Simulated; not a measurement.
The calculation used DFT PBE, scalar-relativistic, plane waves, PAW. Cutoff 420 eV, Γ-centred meshes of about 0.25 Å⁻¹ or finer for metals and 0.3 Å⁻¹ for insulators (2π included), Gaussian smearing. No spin polarisation.

All energies are static (0 K, no zero-point motion).

Two forms of Ca2Al3O3 were relaxed alike.

A.

```cif
data_structure
_symmetry_space_group_name_H-M 'P1'
_symmetry_Int_Tables_number 1
_cell_length_a 5.0775
_cell_length_b 5.8129
_cell_length_c 6.1700
_cell_angle_alpha 64.277
_cell_angle_beta 65.997
_cell_angle_gamma 87.723
_cell_volume 147.79
loop_
_atom_site_label
_atom_site_type_symbol
_atom_site_symmetry_multiplicity
_atom_site_Wyckoff_symbol
_atom_site_fract_x
_atom_site_fract_y
_atom_site_fract_z
_atom_site_occupancy
Ca1 Ca 1 a 0.03976 0.84704 0.22754 1
Ca2 Ca 1 a 0.57650 0.37657 0.06533 1
Al1 Al 1 a 0.26924 0.82697 0.63869 1
Al2 Al 1 a 0.69107 0.03779 0.74229 1
Al3 Al 1 a 0.22494 0.33752 0.65248 1
O1 O 1 a 0.88856 0.10005 0.90860 1
O2 O 1 a 0.41154 0.22199 0.86405 1
O3 O 1 a 0.39839 0.75208 0.90102 1
```

B.

```cif
data_structure
_symmetry_space_group_name_H-M 'P4/nmm:1'
_symmetry_Int_Tables_number 129
_cell_length_a 3.7430
_cell_length_b 3.7430
_cell_length_c 17.1375
_cell_angle_alpha 90.000
_cell_angle_beta 90.000
_cell_angle_gamma 90.000
_cell_volume 240.09
loop_
_atom_site_label
_atom_site_type_symbol
_atom_site_symmetry_multiplicity
_atom_site_Wyckoff_symbol
_atom_site_fract_x
_atom_site_fract_y
_atom_site_fract_z
_atom_site_occupancy
Ca1 Ca 2 c 0.50000 0.00000 0.57276 1
Ca2 Ca 2 c 0.00000 0.50000 0.23047 1
Al1 Al 2 a 0.00000 0.00000 0.00000 1
Al2 Al 2 c 0.00000 0.50000 0.88591 1
Al3 Al 2 c 0.50000 0.00000 0.33526 1
O1 O 2 c 0.50000 0.00000 0.44098 1
O2 O 4 f 0.50000 0.50000 0.31675 1
```

Question: Which form is favoured at zero pressure, and by what margin per atom?

Answer: B is lower, by 283 meV/atom. A has space group P1 (No. 1), 18.5 Å³/atom and no gap on its mesh; B has space group P4/nmm (No. 129), 15.0 Å³/atom and no gap. Counting O atoms around Al and Ca (those within 1.25 times the shortest such distance or 1.15 times the sum of covalent radii, 1.27 where that leaves under three; a plus sign parts nearer from farther groups; the shortest distance is added where it exceeds 1.18 times the sum of covalent radii; a slash parts the counts of unlike sites), A has Ca 3, Al 1/2/3 and B has Ca 4/1+8, Al 4 from 3.9 Å/5/2+8+8 from 5.4 Å. The denser one is the lower, and pressure would at first widen the difference. In A, Ca on its first site is surrounded by 3 O at 2.29–2.45 Å and 5 Al at 3.15–3.40 Å; Al on its first site is surrounded by 1 O at 1.86 Å, 4 Al at 2.82–3.07 Å, 1 O at 2.91 Å and 1 Ca at 3.15 Å; O on its first site has 2 Al at 1.84–1.85 Å, 1 Ca at 2.29 Å and 1 Ca at 2.44 Å; 5 more sites not described. In B, Ca on its first site is surrounded by 1 O at 2.26 Å, 8 O at 2.66 Å and 4 Al at 3.08 Å; around Al on a site of symmetry -4m2 lie 8 Al at 2.65–2.71 Å; O on a site of symmetry 4mm is surrounded by 1 Al at 1.81 Å, 1 Ca at 2.26 Å and 4 Ca at 2.66 Å; 4 more sites not described. Both come from trial cells of a structure search.

In P1 an odd number of electrons in the primitive cell allows no gap without spin; a larger cell or a magnetic state could open one. Trial moments fell under 0.15 μB along the way in P1 and P4/nmm; another start might hold them. With atoms moved at random, B came back. A had no clear such test and can be a saddle point.

Wall times, where recorded: PBE single point (4 runs, 8 to 16 atoms), 45 to 85 s each on one thread; PBE cell relaxation (2 runs, 8 to 16 atoms), 3.7 to 11 min each on one thread; PBE phonon run, 8.5 min on 3 threads. They ran on Arm Neoverse V1. Launch command of the longest: `dft run input.yaml --threads 1 --pin off --max-ram 2560MiB --backend cpu --events-out ev --progress --plain --runs-dir out`. Each time covers all that its run computed. The hosts were shared, and the program was a development build.
